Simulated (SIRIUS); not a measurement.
CuO: single point with PBE+U

Crystal: CuO.

```
Cu O
1.0
     0.00000    2.32725    2.32725
     2.32725    0.00000    2.32725
     2.32725    2.32725    0.00000
Cu O
1 1
Direct
  0.00000 0.00000 0.00000
  0.25000 0.25000 0.25000
```

Measurements of this composition are mostly on another form, of space group No. 15.

```json
{
 "Program": "SIRIUS 7.12.0",
 "Task": "single point",
 "Functional": "PBE",
 "Potentials or basis": "PseudoDojo 0.4.1 PBE standard (scalar relativistic)",
 "Cutoff": "1254 eV",
 "Density cutoff": "5016 eV",
 "k mesh": "10 × 10 × 10",
 "Occupations": "fermi-dirac, width 0.05 eV",
 "Spin": "no spin polarisation",
 "Hubbard terms": "Cu d U = 6 eV"
}
```

The pressure is -6.2 GPa. The band gap on the k mesh is none (metal or under the smearing width).

Eigenvalues of the final occupation matrices:
| site | spin | trace | eigenvalues |
| --- | --- | --- | --- |
| site 1 | 1 | 4.79 | 0.94 0.94 0.94 0.99 0.99 |

Run time: 65 s on 1 thread of AMD EPYC 7R32 (Zen 2), on a shared host, peak memory 0.42 GiB.

Caveat: an odd number of electrons without spin polarisation forces a metal; a magnetic or distorted state may lie lower; the run has no spin polarisation; U without spin polarisation on a metal has little footing.
